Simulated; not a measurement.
Computed with DFT PBE, scalar-relativistic, plane waves, PAW. Plane waves to 420 eV, a 12×12×4 mesh through Γ for the 12-atom cell and 0.10 eV Gaussian smearing; no spin polarisation.

Formation energies are uncorrected and count from the elements' standard states at the same level.

Question: Propose a candidate for a tetragonal metal that holds N and 2 more elements, with a formation energy near −1.69 eV/atom and a density near 6.92 g/cm³, in a cell of 12 atoms.

Answer: HfTi₅N₆, space group P4/mmm (No. 123). Hf has 6 N at 2.16–2.22 Å, 4 Hf at 3.05 Å and 8 Ti at 3.16 Å; Ti on a site of symmetry 4mm is surrounded by 5 N at 2.06–2.16 Å, 1 N at 2.31 Å, 8 Ti at 2.96–3.05 Å and 4 Hf at 3.16 Å; Ti on a second site of symmetry 4mm has 6 N at 2.12–2.16 Å; around N on a site of symmetry 4mm lie 5 Ti at 2.12–2.16 Å and 1 Hf at 2.22 Å; 4 more sites not described.

```cif
data_structure
_symmetry_space_group_name_H-M 'P4/mmm'
_symmetry_Int_Tables_number 123
_cell_length_a 3.0521
_cell_length_b 3.0521
_cell_length_c 12.9244
_cell_angle_alpha 90.000
_cell_angle_beta 90.000
_cell_angle_gamma 90.000
_cell_volume 120.39
loop_
_atom_site_label
_atom_site_type_symbol
_atom_site_symmetry_multiplicity
_atom_site_Wyckoff_symbol
_atom_site_fract_x
_atom_site_fract_y
_atom_site_fract_z
_atom_site_occupancy
Hf1 Hf 1 a 0.00000 0.00000 0.00000 1
Ti1 Ti 2 h 0.50000 0.50000 0.17873 1
Ti2 Ti 2 g 0.00000 0.00000 0.33558 1
Ti3 Ti 1 d 0.50000 0.50000 0.50000 1
N1 N 2 g 0.00000 0.00000 0.17184 1
N2 N 2 h 0.50000 0.50000 0.33807 1
N3 N 1 b 0.00000 0.00000 0.50000 1
N4 N 1 c 0.50000 0.50000 0.00000 1
```

| Property | Result |
| --- | --- |
| Volume per atom | 10.03 Å³ |
| Density | 6.92 g/cm³ |
| Energy over the elements | −1.69 eV/atom |
| Gap on the 12×12×4 mesh of the 12-atom cell | 0 eV (a metal) |

The cell was found from a structure generator's guess, not taken from experiment. The answer needn't be unique; the calculation gave this one.

Spin–orbit coupling, which can matter for Hf, is left out. Symmetry constrained the relaxation, so the result can be a saddle point.

Wall times with 12 atoms in the input, where recorded: PBE single point, 3 min; PBE cell relaxation (2 runs), 8.1 to 10 min each. They ran on one thread of Intel Xeon at 2.5 GHz (Skylake/Cascade Lake). Launch command: `dft run input.yaml --threads 1 --pin off --max-ram 2560MiB --backend cpu --events-out ev --progress --plain --runs-dir out`. The times give a sense of scale, and aren't a controlled comparison. The hosts were shared, and the program was a development build.
